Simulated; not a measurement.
Calculated with an electronic-structure code (gas phase, PBE0-D4/def2-TZVP geometries, no zero-point term in ΔE). CBS: MP2 limit from def2 TZ/QZ plus the TZ coupled-cluster correction, frozen cores. This one scheme is used for every species. Functionals use def2-TZVPP. HSE06 is defined as in plane-wave codes. Scalar relativity is left out up to krypton. One conformer a species, not always the lowest.

Consider the ligand exchange at a Zn–C bond: `C[CH2][Zn][F]` + `CC(C)(C)O` → `CC(C)(C)[O][Zn][F]` + `CC`.

`C[CH2][Zn][F]`:

```xyz
9

C    -0.065    0.927   -0.683
C    -0.562   -0.172    0.252
Zn    0.791   -1.395    0.877
F     2.022   -2.511    1.448
H     0.385    0.521   -1.592
H    -0.887    1.580   -0.995
H     0.686    1.562   -0.207
H    -1.035    0.262    1.138
H    -1.335   -0.773   -0.238
```

`CC(C)(C)O`:

```xyz
15

C    -1.347   -0.028    0.510
C    -0.023    0.002   -0.242
C     0.617    1.374   -0.148
C     0.920   -1.071    0.286
O    -0.256   -0.207   -1.633
H    -2.028    0.721    0.104
H    -1.822   -1.010    0.418
H    -1.203    0.173    1.575
H    -0.053    2.132   -0.559
H     1.548    1.395   -0.717
H     0.838    1.628    0.891
H     1.152   -0.911    1.342
H     1.854   -1.064   -0.280
H     0.469   -2.064    0.192
H    -0.666   -1.070   -1.741
```

`CC(C)(C)[O][Zn][F]`:

```xyz
16

C     1.479   -0.709    0.679
C     0.213   -0.066    0.129
C    -0.960   -1.032    0.238
C     0.419    0.349   -1.322
O    -0.025    1.077    0.931
Zn   -1.402    2.143    0.661
F    -2.719    3.271    0.498
H     2.310   -0.004    0.622
H     1.742   -1.607    0.116
H     1.334   -0.982    1.726
H    -0.782   -1.952   -0.324
H    -1.874   -0.575   -0.161
H    -1.136   -1.294    1.284
H     1.230    1.077   -1.393
H    -0.492    0.809   -1.724
H     0.662   -0.505   -1.958
```

`CC`:

Cartesian coordinates in Å:
```
C -0.624 0.394 0.180
C 0.624 -0.394 -0.180
H -1.530 -0.186 -0.009
H -0.628 0.675 1.235
H -0.696 1.315 -0.405
H 1.530 0.186 0.009
H 0.628 -0.675 -1.235
H 0.696 -1.314 0.405
```

```tsv
level	ΔE (kJ/mol)	difference from CCSD(T)/CBS
LDA (SPW92)	-33.8	15.3
B97M-V	-52.3	-3.2
HSE06-D4	-39.3	9.8
CAM-B3LYP-D4	-47.1	2.0
ωB97X-V	-46.8	2.3
r2SCAN	-45.9	3.2
PBE0	-36.6	12.5
CAM-B3LYP	-44.2	4.9
MP2/def2-SVP	-62.5	-13.4
CCSD(T)/def2-SVP	-63.0	-13.9
CCSD(T)/def2-TZVPP	-48.8	0.3
HF/def2-QZVPP	-62.1	-13.0
MP2/def2-QZVPP	-48.3	0.8
SCS-MP2/def2-QZVPP	-51.6	-2.5
MP2/CBS(def2)	-47.0	2.1
CCSD/CBS(def2)	-49.3	-0.2
CCSD(T)/CBS	-49.1	0
```

Largest T1 diagnostic among the species: 0.015.

The D4 term adds −4.6 kJ/mol with B3LYP and −2.7 kJ/mol with PBE0; it sums over pairs of atoms, weighted by their polarisabilities, and B3LYP, whose exchange is more repulsive, gets the larger term. Leaving LDA and LC-ωPBE aside and taking each functional with its dispersion term where it has one, the values, not all of them listed here, spread over 14.5 kJ/mol, from B97M-V to PBE-D4.

B3LYP here is the variant with VWN-RPA as its local correlation; programs differ in this.

CCSD(T)/CBS has its own doubt, a few kJ/mol, so smaller differences from it don't rank the levels.

Wall-clock times of runs on species here (8 to 16 atoms): PBE0-D4/def2-TZVPP single point (4 runs), 0.65 to 6 s each on 2 to 4 threads, plus one NVIDIA H100 GPU for one of the runs; CAM-B3LYP-D4/def2-TZVPP single point (4 runs), 0.75 to 6.5 s each on 2 to 4 threads, plus one NVIDIA H100 GPU for one of the runs; CCSD(T)/def2-SVP single point (2 runs), 0.5 to 12 s each on 2 to 4 threads; wB97X-V/def2-TZVPP single point (4 runs), 2.4 to 13 s each on 2 to 4 threads, plus one NVIDIA H100 GPU for one of the runs; PBE0-D4/def2-TZVP vibrational analysis (3 runs), 20 s to 4.9 min each on 2 to 4 threads, plus one NVIDIA H100 GPU for one of the runs; CCSD(T)/def2-TZVPP single point (2 runs), 6 s to 17 min each on 2 to 4 threads. The processor was Arm Neoverse V1 (where recorded). Some hosts and some GPUs were shared, and the program was a development build.
